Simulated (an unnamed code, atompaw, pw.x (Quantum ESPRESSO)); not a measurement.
## Equation-of-state test of one PAW (atompaw) potential (Ir (Z = 77))

- Element: iridium
- Generator: atompaw 4.2.0.5
- Type: PAW
- Functional: PBEsol
- Relativity: scalar-relativistic
- Frozen core: [Kr] 4d10 4f14 5s2
- Valence charge: 15
- Reference configuration: 5p6 5d7 6s1 6p1
- Partial waves: 6s (bound): rc 2.55 bohr; 6s channel at 0.05 Ry: rc 2.55 bohr; 5p (bound): rc 1.80 bohr; 6p (bound): rc 2.55 bohr; 5d (bound): rc 2.55 bohr; 5d channel at 0.1 Ry: rc 2.55 bohr
- Local potential: bessel scheme, radius 2.30 bohr
- Core correction: smooth core density matched at 1.30 bohr
- Augmentation charge: besselshape compensation charge, radius 1.90 bohr; PAW radius 2.55 bohr; waves and projectors: custom rrkj vanderbiltortho

Crystal test: diamond Ir in pw.x 7.5, no spin, 8³ k-points, Fermi–Dirac smearing 0.01 Ry, cutoffs 55/550 Ry. The reference is all-electron LAPW (unnamed code) with the same functional, mesh and smearing; V0 and B0 come from Birch–Murnaghan fits to the pressures at five volumes. Errors are pseudo minus all-electron; Δ is the rms difference of the E(V) curves that follow from these fits, minima aligned, over ±6 % about the mean V0. Mesh and smearing are coarse, so the numbers serve the comparison and aren't converged zero-temperature values; the lattice is a test structure that the element need not adopt.

All-electron: a0 = 5.508 Å (V0 = 20.89 Å³/atom), B0 = 204.5 GPa.

**Question.** How far does the potential miss the all-electron equation of state?

**Answer.** mean pressure error (GPa): +6.32; a0 (Å): 5.561; a0 error (%): +0.96; B0 error (%): -1.3; Δ (meV/atom): 27.2. The largest radius (2.55 bohr) exceeds half the bond length (2.25 bohr), so the spheres overlap, which is one possible source of error among others. This is a poor potential for the solid.

```csv
V (Å³/atom),P all-electron (GPa),P pseudo (GPa)
19.847,11.88,19.82
20.370,5.48,12.48
20.892,-0.03,6.17
21.414,-4.78,0.75
21.937,-8.86,-3.91
```

**Question.** At the middle volume, how do free energy and pressure move when the wave cutoff is lowered (ecutrho held at 550 Ry)?

**Answer.**

```json
{"cutoff (Ry)": "25", "shift of F (meV/atom)": "+150.3", "shift of P (GPa)": "-5.44"}
{"cutoff (Ry)": "33", "shift of F (meV/atom)": "+85.5", "shift of P (GPa)": "-1.19"}
{"cutoff (Ry)": "44", "shift of F (meV/atom)": "+6.3", "shift of P (GPa)": "-0.35"}
```

Input at the middle volume:

```
&control
  calculation='scf', prefix='x', pseudo_dir='./', outdir='./tmp', tstress=.true., disk_io='none'
/
&system
  ibrav=0, nat=2, ntyp=1, ecutwfc=55, ecutrho=550, nbnd=24,
  occupations='smearing', smearing='fd', degauss=0.01
/
&electrons
  conv_thr=1e-09, mixing_beta=0.4, electron_maxstep=70
/
ATOMIC_SPECIES
Ir 1.0 Ir.UPF
CELL_PARAMETERS angstrom
  0.00000000 2.75418646 2.75418646
  2.75418646 0.00000000 2.75418646
  2.75418646 2.75418646 0.00000000
ATOMIC_POSITIONS crystal
Ir 0.0000 0.0000 0.0000
Ir 0.2500 0.2500 0.2500
K_POINTS automatic
8 8 8 0 0 0
```

```bash
pw.x < Ir.scf.in > Ir.scf.out
```

Lines of the output:

```
Message from routine setup:
     using ibrav=0 with symmetry is DISCOURAGED, use correct ibrav instead
     lattice parameter (alat)  =       7.3605  a.u.
     unit-cell volume          =     281.9724 (a.u.)^3
     number of electrons       =        30.00
     number of Kohn-Sham states=           24
     kinetic-energy cutoff     =      55.0000  Ry
     charge density cutoff     =     550.0000  Ry
     scf convergence threshold =      1.0E-09
     Exchange-correlation= SLA PW PSX PSC
     number of k points=    29  Fermi-Dirac smearing, width (Ry)=  0.0100
     iteration #  1     ecut=    55.00 Ry     beta= 0.40
     total energy              =   -1620.11596562 Ry
     estimated scf accuracy    <       0.05315317 Ry
     iteration #  2     ecut=    55.00 Ry     beta= 0.40
     total energy              =   -1620.11997583 Ry
     estimated scf accuracy    <       0.01788027 Ry
     iteration #  3     ecut=    55.00 Ry     beta= 0.40
     total energy              =   -1620.12255476 Ry
     estimated scf accuracy    <       0.00111391 Ry
     iteration #  4     ecut=    55.00 Ry     beta= 0.40
     total energy              =   -1620.12295026 Ry
     estimated scf accuracy    <       0.00013376 Ry
     iteration #  5     ecut=    55.00 Ry     beta= 0.40
     total energy              =   -1620.12300843 Ry
     estimated scf accuracy    <       0.00007788 Ry
     iteration #  6     ecut=    55.00 Ry     beta= 0.40
     total energy              =   -1620.12303420 Ry
     estimated scf accuracy    <       0.00000093 Ry
     iteration #  7     ecut=    55.00 Ry     beta= 0.40
     total energy              =   -1620.12303264 Ry
     estimated scf accuracy    <       0.00000138 Ry
     iteration #  8     ecut=    55.00 Ry     beta= 0.40
     total energy              =   -1620.12303344 Ry
     estimated scf accuracy    <       0.00000001 Ry
     iteration #  9     ecut=    55.00 Ry     beta= 0.40
     total energy              =   -1620.12303346 Ry
     estimated scf accuracy    <          1.4E-09 Ry
     iteration # 10     ecut=    55.00 Ry     beta= 0.40
     total energy              =   -1620.12303347 Ry
     estimated scf accuracy    <          1.6E-09 Ry
     iteration # 11     ecut=    55.00 Ry     beta= 0.40
     the Fermi energy is    14.3423 ev
!    total energy              =   -1620.12303346 Ry
     estimated scf accuracy    <          1.8E-10 Ry
     smearing contrib. (-TS)   =      -0.00877835 Ry
     The total energy is F=E-TS. E is the sum of the following terms:
     one-electron contribution =     -87.18545455 Ry
     hartree contribution      =      76.49362165 Ry
     xc contribution           =     -54.45190357 Ry
     ewald contribution        =    -232.87400159 Ry
     one-center paw contrib.   =   -1322.09651706 Ry
     convergence has been achieved in  11 iterations
          total   stress  (Ry/bohr**3)                   (kbar)     P=       61.75
     Message from routine punch:
     Nothing written, as per user request (disk_io='none')
```

The run at the middle volume (29 k-points, 11 iterations) took about 36 s on one core of a shared host (AMD EPYC 7R43 64-Core Processor, 256 threads, 1004 GiB, load 109).
